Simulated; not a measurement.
Space group Pm-3m (No. 221). a = 3.627 Å, b = 3.627 Å, c = 3.627 Å, α = 90.00°, β = 90.00°, γ = 90.00°
```tsv
atom	site	symmetry	x	y	z
Dy	1a	m-3m	0.0000	0.0000	0.0000
Ag	1b	m-3m	0.5000	0.5000	0.5000
```

Equation of state of this DyAg structure (not necessarily the ground state), with shape and atoms relaxed at each volume where symmetry leaves them free. It has no gap at any of these volumes. Level of theory: DFT PBE, scalar-relativistic, plane waves, PAW, and for the lanthanide a 4f-in-core norm-conserving potential.

Plane waves to 630 eV, a k mesh through Γ of 12×12×12 on the computed 2-atom cell and Gaussian smearing (0.10 eV); no spin polarisation.

| V (Å³/atom) | E − E(largest V) (meV/atom) | P (GPa) |
| --- | --- | --- |
| 21.000 | 50.97 | 11.92 |
| 21.716 | 6.08 | 8.19 |
| 22.432 | -23.31 | 5.01 |
| 23.148 | -39.48 | 2.30 |
| 23.864 | -44.43 | 0.00 |
| 24.580 | -39.87 | -1.95 |
| 25.296 | -27.25 | -3.61 |
| 26.250 | 0.00 | -5.42 |

Problem. Fit a third-order Birch–Murnaghan equation, E = E0 + (9V0B0/16)·[(x − 1)³B0' + (x − 1)²(6 − 4x)] with x = (V0/V)^(2/3), to E(V).

Solution. V0 = 23.86 Å³/atom, B0 = 71 GPa, B0' = 4.4.

Spin-orbit coupling is left out, which matters for the bands of heavy elements.

The cell was reached from a generator's guess, though it ends in a space group that the part of the Crystallography Open Database at hand lists for this formula.

The lanthanide is trivalent by construction, without f bands, f moments or other valences.

Time and hardware: of two of the runs behind this (PBE cell relaxation; inputs of 2 atoms), the shorter needed 2.2 s of wall time and the longer 11 s, on one thread of AMD EPYC 9R45 (Zen 5). Launch command: `dft run input.yaml --threads 1 --pin off --max-ram 2816MiB --backend cpu --events-out ev --progress --plain --runs-dir out`. The hosts were shared, and the program was a development build.
